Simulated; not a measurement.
**Kick test of a cell of Pd3PtS8**

It was reached by relaxing an invented guess, and it needn't be the stable form of this composition.

Computed with DFT PBE, scalar-relativistic, plane waves, PAW. Plane waves to 420 eV, a k mesh through Γ of 4×8×4 on the computed 12-atom cell and Gaussian smearing (0.02 eV); no spin polarisation.

The cell below (12 atoms, space group P2/m (No. 10)) is relaxed within its symmetry.

```cif
data_structure
_symmetry_space_group_name_H-M 'P 1'
_symmetry_Int_Tables_number 1
_cell_length_a 8.7562
_cell_length_b 3.5621
_cell_length_c 8.8852
_cell_angle_alpha 90.000
_cell_angle_beta 88.724
_cell_angle_gamma 90.000
_cell_volume 277.07
loop_
_atom_site_label
_atom_site_type_symbol
_atom_site_fract_x
_atom_site_fract_y
_atom_site_fract_z
_atom_site_occupancy
Pd1 Pd 0.00000 0.00000 0.00000 1
Pd2 Pd 0.24970 0.50000 0.75037 1
Pd3 Pd 0.75030 0.50000 0.24963 1
Pt1 Pt 0.50000 0.00000 0.50000 1
S1 S 0.81739 0.50000 0.98657 1
S2 S 0.06711 0.00000 0.73701 1
S3 S 0.31748 0.50000 0.48651 1
S4 S 0.56691 0.00000 0.23699 1
S5 S 0.68252 0.50000 0.51349 1
S6 S 0.93289 0.00000 0.26299 1
S7 S 0.18261 0.50000 0.01343 1
S8 S 0.43309 0.00000 0.76301 1
```

For the test it was strained at random (σ = 1.5 % a component), the atoms were moved at random (σ = 0.05 Å), and all was relaxed again on a coarse 4×2×2 mesh (in the run’s order of axes) with 0.10 eV smearing, with no symmetry imposed.

Weakly bound directions are ill-defined at this level, which has no dispersion term. Spin–orbit coupling, which can matter for Pt, is left out.

Q: What happens?

A: It returns, within 1 meV/atom of the unmoved cell on that mesh and with the same symmetry when read at 0.1 Å. So it is stable against the distortions that fit this cell and that this random move excites. Modes that don't fit the cell aren't tested.

Wall time of the runs with 12 atoms in the input, where recorded: PBE single point, 3.8 s; PBE cell relaxation (2 runs), 24 s to 1.8 min each. They ran on 4 threads of Arm Neoverse V2. Launch command: `dft run input.yaml --threads 4 --pin off --max-ram 8192MiB --backend cpu --events-out ev --progress --plain --runs-dir out`. The times give a sense of scale, and aren't a controlled comparison. The hosts were shared, so the times are rough. The program was a development build.
